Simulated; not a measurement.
Theory: DFT PBE, scalar-relativistic, plane waves, PAW. Settings: cutoff 420 eV, Γ-centred meshes spaced at most about 0.3 Å⁻¹, and about 0.25 Å⁻¹ or finer for metals (2π included), Gaussian smearing. Cells run with spin keep no moment; the others have no spin polarisation.

All energies are static (0 K, no zero-point motion).

Task: Order these relaxed structures of YbTi₃ by energy, lowest first, with the energy over the lowest of them.
A.

```
CELL_PARAMETERS angstrom
6.23316 0.00000 0.00000
-3.11658 5.39808 0.00000
0.00000 0.00000 4.81271
ATOMIC_POSITIONS crystal
Yb 0.33333 0.66667 0.75000
Yb 0.66667 0.33333 0.25000
Ti 0.15351 0.30702 0.25000
Ti 0.69298 0.84649 0.25000
Ti 0.15351 0.84649 0.25000
Ti 0.84649 0.69298 0.75000
Ti 0.30702 0.15351 0.75000
Ti 0.84649 0.15351 0.75000
```

B.

```
CELL_PARAMETERS angstrom
5.47515 0.00000 0.00000
0.00000 5.47515 0.00000
0.00000 0.00000 2.78428
ATOMIC_POSITIONS crystal
Yb 0.00000 0.00000 0.50000
Ti 0.50000 0.00000 0.50000
Ti 0.00000 0.50000 0.50000
Ti 0.50000 0.50000 0.50000
```

Result: A (0 meV/atom), B (776 meV/atom). Forms: A Ni3Sn (D0_19) type, P6_3/mmc; B P4/mmm. Counting all near atoms (those within 1.25 times the shortest distance at each site): A has Yb 12, Ti 12; B has Yb 6, Ti 6. Both come from invented guesses. Even the lowest of the cells shown lies +0.24 eV/atom against the elements.

The 4f shell of Yb is treated without a Hubbard U. Cells relaxed within their symmetry can be saddle points. Some candidate types were left out of the draw beforehand, so a known form may be missing.
